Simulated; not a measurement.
MgO: the change of phonon entropy and phonon heat capacity with temperature

Results calculated with an electronic-structure code, not measured. Harmonic vibrational free energy, entropy and heat capacity at constant volume, per atom, from the force constants of a q mesh, imaginary modes left out; plane waves with PAW datasets, Gamma-centred k mesh.

Structure of every row (space group Fm-3m, No. 225):
```
cell vectors (Å)
   0.0000     2.1269     2.1269
   2.1269     0.0000     2.1269
   2.1269     2.1269     0.0000
atoms (fractions of the cell vectors)
Mg  0.50000  0.50000  0.50000
O   0.00000  0.00000  0.00000
```

Settings of every row: functional PBE; dispersion none; spin none; wave cutoff 420 eV; k mesh 12x12x12; occupations fixed; smearing width 0 eV; pressure 0 GPa; phonon method linear response; q mesh 4x4x4.

| row | temperature (K) | phonon entropy (kB/atom) | phonon heat capacity (kB/atom) | phonon free energy (meV/atom) |
| --- | --- | --- | --- | --- |
| 1 | 200 | 0.955 | 1.704 | 64.9 |
| 2 | 300 | 1.77 | 2.284 | 53.1 |
| 3 | 400 | 2.47 | 2.56 | 34.7 |
| 4 | 500 | 3.058 | 2.706 | 10.8 |
| 5 | 600 | 3.56 | 2.791 | -17.7 |
| 6 | 700 | ? | ? | ? |
| 7 | 800 | 4.377 | 2.879 | -86.4 |
| 8 | 900 | 4.717 | 2.904 | -125.6 |
| 9 | 1000 | 5.024 | 2.922 | -167.6 |

Question: what phonon entropy and phonon heat capacity should row 6 give?

Worked fit of phonon entropy. Entropy rises as the heat capacity times the change of ln T, so take t = ln(T / 300 K). The shown rows have t = -0.4055, 0, 0.2877, 0.5108, 0.6931, 0.9808, 1.0986, 1.204. Least squares give phonon entropy = 1.7993 + 2.26536 × t + 0.35564 × t² kB/atom; a straight line predicts inner rows, each left out in turn, worse (root mean square 0.087 against 0.022 kB/atom). The rows lie off it by 0.016, -0.029, -0.010, 0.009, 0.020, 0.014, 0.000, -0.018 (root mean square 0.017 kB/atom), a smooth pattern that one more power would take up: the form is only approximate. The slope at t = 0, 2.27 kB/atom, estimates the heat capacity at 300 K. The withheld row has t = 0.8473, so the fit gives 1.7993 + 2.26536 × (0.8473) + 0.35564 × (0.8473)² = 3.974 kB/atom.

The calculation gave 3.994 kB/atom. The fit lies 0.020 kB/atom (0.49 % of the column's range) below it; its largest miss of a shown row is 0.029 kB/atom.

Worked fit of phonon heat capacity. At high temperature a harmonic heat capacity falls short of its limit by a term in 1/T², so take t = (100 K / T)². The shown rows have t = 0.25, 0.11111, 0.0625, 0.04, 0.02778, 0.01562, 0.01235, 0.01. Least squares give phonon heat capacity = 2.9924 − 7.4314 × t + 9.12 × t² kB/atom; a straight line predicts inner rows, each left out in turn, worse (root mean square 0.053 against 0.0061 kB/atom). The rows lie off it by -0.001, 0.005, -0.004, -0.004, -0.002, 0.000, 0.002, 0.003 (root mean square 0.0031 kB/atom), a smooth pattern that one more power would take up: the form is only approximate. The constant, 2.9924 kB/atom, is to be held against the harmonic limit of 3 k_B an atom. The withheld row has t = 0.02041, so the fit gives 2.9924 − 7.4314 × (0.02041) + 9.12 × (0.02041)² = 2.845 kB/atom.

The calculation gave 2.844 kB/atom. The fit lies 0.001 kB/atom (0.082 % of the column's range) above it, one unit of the last digit.

The other values of row 6: phonon free energy -50.3 meV/atom.

Timing: the PBE phonon run behind this took 4.6 min on one thread of Arm Neoverse V2, with a peak memory of 1.1 GiB. Command: `dft run input.yaml --threads 1 --pin off --max-ram 2048MiB --backend cpu --events-out ev --progress --plain --runs-dir out`. The host was shared with other jobs. The program was a development build.
